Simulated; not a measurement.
Consider a crystal of Hf₂TiO₅ in space group P6/mmm (No. 191), with Hf on 2d; Ti on 1a; O on 2c and 3g.

Computed with DFT PBE, scalar-relativistic, plane waves, PAW. Cutoff 420 eV, Γ-centred mesh, Gaussian smearing, collinear spin.

Energies over the elements count from the elements' standard structures at the same level (O₂ as a molecule), with no fitted energy shifts.

Problem. Which cell and coordinates does it relax to?

Solution.

Space group P6/mmm (No. 191). a = 6.827 Å, b = 6.827 Å, c = 4.128 Å, α = 90.00°, β = 90.00°, γ = 120.00°
```json
{"atom": "Hf", "site": "2d", "symmetry": "-6m2", "x": "0.3333", "y": "0.6667", "z": "0.5000"}
{"atom": "Ti", "site": "1a", "symmetry": "6/mmm", "x": "0.0000", "y": "0.0000", "z": "0.0000"}
{"atom": "O", "site": "2c", "symmetry": "-6m2", "x": "0.3333", "y": "0.6667", "z": "0.0000"}
{"atom": "O", "site": "3g", "symmetry": "mmm", "x": "0.5000", "y": "0.0000", "z": "0.5000"}
```

Hf has 5 O at 1.97–2.06 Å; around Ti lie 18 O at 3.94–3.99 Å and 2 Ti at 4.13 Å; around O on a site of symmetry -6m2 lie 2 Hf at 2.06 Å, 6 O at 2.85 Å, 3 O at 3.94 Å, 3 Ti at 3.94 Å and 2 O at 4.13 Å; O on a site of symmetry mmm has 2 Hf at 1.97 Å, 4 O at 2.85 Å, 4 O at 3.41 Å and 4 Ti at 3.99 Å. Another local minimum with the same sites may exist.

Problem. Where does its energy lie, and is it a metal?

Solution. The formation energy is −1.89 eV/atom, the gap on the 6×6×8 mesh of the 8-atom cell is 0 eV (a metal) and the net moment per atom is 0.25 μB. The moment by site is Ti 2.5; O -0.2 (×2) μB.

The last run used collinear spin and Gaussian smearing of 0.10 eV. These runs have no spin–orbit coupling, which can matter for Hf. In such compounds of Ti a zero gap at this level may well be an artefact, since no Hubbard U is applied. Another magnetic order may lie lower. A structure relaxed within its symmetry needn't be a true minimum. Another cell of the same search, in Pm, lies 0.65 eV/atom lower, so this cell isn't the stable form at this level. Site moments count only spheres around the atoms; the net moment includes the space between them.

Time and hardware: 3 of the runs behind this (PBE cell relaxation; inputs of 8 atoms) needed 2.3 to 9.4 min of wall time each, on one thread of Intel Xeon Platinum 8259CL (Skylake/Cascade Lake). Launch command: `dft run input.yaml --threads 1 --pin off --max-ram 2560MiB --backend cpu --events-out ev --progress --plain --runs-dir out`. The hosts were shared with other jobs. The program was a development build.
